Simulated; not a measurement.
Re: the change of pressure and energy above lowest point with volume per atom

Results calculated with a development build, not measured. Equation of state of a cubic crystal from periodic Kohn-Sham density functional theory without spin; pressure corrected for the finite basis.

Cell of the first row (space group Fm-3m, No. 225):
```
Re
1.0
      0.0000     1.9182     1.9182
      1.9182     0.0000     1.9182
      1.9182     1.9182     0.0000
Re
1
Direct
  0.00000 0.00000 0.00000
```

Settings of every row: formula Re; structure type fcc; functional PBE; spin treatment none; k mesh 24x24x24; occupation method fermi-dirac; occupation width 0.061225619 eV; wave cutoff 700 eV; datasets hard PAW; density cutoff ratio 4.

Limits: a cubic model structure, not a phase known at ambient conditions; the SCF threshold is loose for a stress in some rows; no spin-orbit coupling, which can matter with elements this heavy.

```csv
row,volume per atom (Å³),pressure (GPa),energy above lowest point (meV/atom)
1,14.117,25.294,66.61
2,14.417,15.854,28.19
3,14.718,7.376,6.56
4,15.018,-0.24,0
5,15.319,-7.078,6.97
6,15.619,?,?
7,15.919,-18.702,56.1
```

Question: what pressure and energy above lowest point should row 6 give?

Worked fit of pressure. Take u = (V_r/V)^(2/3) − 1 with V_r = 14.868 Å³ an atom, which is twice the finite (Eulerian) strain; such expansions in the strain, on which the Birch-Murnaghan equation of state is built, carry the rest volume and the bulk modulus. The shown rows have u = 0.03516, 0.02075, 0.00678, -0.00667, -0.01972, -0.04451. Least squares give pressure = 3.4641 + 564.769 × u + 1552.48 × u² + 1181 × u³ GPa; a parabola predicts inner rows, each left out in turn, worse (root mean square 0.025 against 0.014 GPa). The rows lie off it by 0.002, -0.008, 0.011, -0.006, 0.000, 0.000 (root mean square 0.0061 GPa). The pressure vanishes at u = -0.0062, or V = 15.01 Å³ an atom, and there the bulk modulus at fixed shape and fractions is B = −V dP/dV = (2/3)(1 + u) dP/du = 361 GPa. The withheld row has u = -0.03232, so the fit gives 3.4641 + 564.769 × (-0.03232) + 1552.48 × (-0.03232)² + 1181 × (-0.03232)³ = -13.207 GPa.

The calculation gave -13.21 GPa. The fit lies 0.003 GPa (0.0068 % of the column's range) above it; its largest miss of a shown row is 0.011 GPa.

Worked fit of energy above lowest point. Take u = (V_r/V)^(2/3) − 1 with V_r = 14.868 Å³ an atom, which is twice the finite (Eulerian) strain; such expansions in the strain, on which the Birch-Murnaghan equation of state is built, carry the rest volume and the bulk modulus. The shown rows have u = 0.03516, 0.02075, 0.00678, -0.00667, -0.01972, -0.04451. Least squares give energy above lowest point = 1.487 + 481.84 × u + 38712.9 × u² + 7245 × u³ meV/atom; a parabola predicts inner rows, each left out in turn, worse (root mean square 0.14 against 0.044 meV/atom). The rows lie off it by 0.01, -0.03, 0.02, 0.01, -0.01, 0.00. Its lowest point lies at u = -0.0062, or V = 15.01 Å³ an atom, and the curvature there gives the bulk modulus at fixed shape and fractions, B = (4/9)(1 + u)² E″(u)/V = 362 GPa. The withheld row has u = -0.03232, so the fit gives 1.487 + 481.84 × (-0.03232) + 38712.9 × (-0.03232)² + 7245 × (-0.03232)³ = 26.11 meV/atom.

The calculation gave 26.09 meV/atom. The fit lies 0.02 meV/atom (0.03 % of the column's range) above it; its largest miss of a shown row is 0.03 meV/atom.
